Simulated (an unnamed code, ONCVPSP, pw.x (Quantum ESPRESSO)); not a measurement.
**Equation-of-state test of one ONCV potential (Mg (Z = 12))**

| Property | Result |
| --- | --- |
| Element | Mg |
| Generator | ONCVPSP 4.0.1.1 (patched build) |
| Type | optimised norm-conserving Vanderbilt (ONCV) |
| Functional | LDA (Perdew-Wang 92) |
| Relativity | scalar-relativistic |
| Frozen core | [He] |
| Valence charge | 10 |
| Reference configuration | 2s2 2p6 3s2 |
| Partial waves | 2s+3s: rc 1.10 bohr, ncon 4, nbas 8, qcut 8.9 1/bohr, 2 projectors; 2p: rc 1.20 bohr, ncon 4, nbas 7, qcut 12.2 1/bohr, 3 projectors, debl 1.5 Ha; d scattering state at 0.24 Ha: rc 1.25 bohr, ncon 5, nbas 9, qcut 7.4 1/bohr, 1 projector |
| Local potential | polynomial inside 0.85 bohr (lpopt 5, dvloc0 0 Ha) |
| Core correction | none |

In the p channel the program set the typed energies aside and used -1.717, 0.250, 1.750 Ha.

Atomic tests: cutoffs needed: 56 Ha and 63 Ha (the cutoffs (Ha) at which the residual kinetic energy of the hardest occupied pseudo-wave falls to 1 and 0.1 mHa per electron); ghost test: no bound ghost flagged; no localised positive-energy state flagged; largest excitation error: -1.4 meV (all-electron minus pseudo) for 2s2 2p6 3s0, out of 4 test configurations.

Crystal test: diamond Mg in pw.x 7.5, no spin, 8³ k-points, Fermi–Dirac smearing 0.01 Ry, cutoffs 150/600 Ry. The reference is all-electron LAPW (unnamed code) with the same functional, mesh and smearing; V0 and B0 come from Birch–Murnaghan fits to the pressures at five volumes. Errors are pseudo minus all-electron; Δ is the rms difference of the E(V) curves that follow from these fits, minima aligned, over ±6 % about the mean V0. Mesh and smearing are coarse, so the numbers serve the comparison and aren't converged zero-temperature values; the lattice is a test structure that the element need not adopt.

All-electron: a0 = 6.700 Å (V0 = 37.60 Å³/atom), B0 = 12.5 GPa.

Problem. How far does the potential miss the all-electron equation of state?

Solution. mean pressure error (GPa): +0.00; a0 (Å): 6.700; a0 error (%): -0.00; B0 error (%): +0.7; Δ (meV/atom): 0.0.

```tsv
V (Å³/atom)	P all-electron (GPa)	P pseudo (GPa)
35.736	0.70	0.72
36.677	0.33	0.33
37.617	-0.01	-0.01
38.557	-0.30	-0.30
39.498	-0.55	-0.55
```

Problem. At the middle volume, how do free energy and pressure move when the wave cutoff is lowered (ecutrho kept at four times it)?

Solution.

```json
{"cutoff (Ry)": "68", "shift of F (meV/atom)": "+12433.4", "shift of P (GPa)": "-188.66"}
{"cutoff (Ry)": "90", "shift of F (meV/atom)": "+1790.5", "shift of P (GPa)": "-45.01"}
{"cutoff (Ry)": "120", "shift of F (meV/atom)": "+49.7", "shift of P (GPa)": "-2.49"}
```

Input at the middle volume:

```
&control
  calculation='scf', prefix='x', pseudo_dir='./', outdir='./tmp', tstress=.true., disk_io='none'
/
&system
  ibrav=0, nat=2, ntyp=1, ecutwfc=150, ecutrho=600, nbnd=18,
  occupations='smearing', smearing='fd', degauss=0.01
/
&electrons
  conv_thr=1e-09, mixing_beta=0.4, electron_maxstep=70
/
ATOMIC_SPECIES
Mg 1.0 Mg.UPF
CELL_PARAMETERS angstrom
  0.00000000 3.35064219 3.35064219
  3.35064219 0.00000000 3.35064219
  3.35064219 3.35064219 0.00000000
ATOMIC_POSITIONS crystal
Mg 0.0000 0.0000 0.0000
Mg 0.2500 0.2500 0.2500
K_POINTS automatic
8 8 8 0 0 0
```

```bash
pw.x < Mg.scf.in > Mg.scf.out
```

Lines of the output:

```
Message from routine setup:
     using ibrav=0 with symmetry is DISCOURAGED, use correct ibrav instead
     lattice parameter (alat)  =       8.9545  a.u.
     unit-cell volume          =     507.7042 (a.u.)^3
     number of electrons       =        20.00
     number of Kohn-Sham states=           18
     kinetic-energy cutoff     =     150.0000  Ry
     charge density cutoff     =     600.0000  Ry
     scf convergence threshold =      1.0E-09
     Exchange-correlation= SLA  PW   NOGX NOGC
     number of k points=    29  Fermi-Dirac smearing, width (Ry)=  0.0100
     iteration #  1     ecut=   150.00 Ry     beta= 0.40
     total energy              =    -247.17820948 Ry
     estimated scf accuracy    <       0.00323838 Ry
     iteration #  2     ecut=   150.00 Ry     beta= 0.40
     total energy              =    -247.17821283 Ry
     estimated scf accuracy    <       0.00091418 Ry
     iteration #  3     ecut=   150.00 Ry     beta= 0.40
     total energy              =    -247.17828590 Ry
     estimated scf accuracy    <       0.00004074 Ry
     iteration #  4     ecut=   150.00 Ry     beta= 0.40
     total energy              =    -247.17828804 Ry
     estimated scf accuracy    <       0.00000081 Ry
     iteration #  5     ecut=   150.00 Ry     beta= 0.40
     total energy              =    -247.17828818 Ry
     estimated scf accuracy    <       0.00000008 Ry
     iteration #  6     ecut=   150.00 Ry     beta= 0.40
     total energy              =    -247.17828819 Ry
     estimated scf accuracy    <          2.3E-09 Ry
     iteration #  7     ecut=   150.00 Ry     beta= 0.40
     the Fermi energy is     1.8910 ev
!    total energy              =    -247.17828819 Ry
     estimated scf accuracy    <          7.7E-10 Ry
     smearing contrib. (-TS)   =      -0.00543870 Ry
     The total energy is F=E-TS. E is the sum of the following terms:
     one-electron contribution =    -243.94921466 Ry
     hartree contribution      =     114.16856986 Ry
     xc contribution           =     -32.31684890 Ry
     ewald contribution        =     -85.07535580 Ry
     convergence has been achieved in   7 iterations
          total   stress  (Ry/bohr**3)                   (kbar)     P=       -0.05
     Message from routine punch:
     Nothing written, as per user request (disk_io='none')
```

The run at the middle volume (29 k-points, 7 iterations) took about 4 min on one core of a shared host (Neoverse-N1, 64 threads, 124 GiB, load 56).
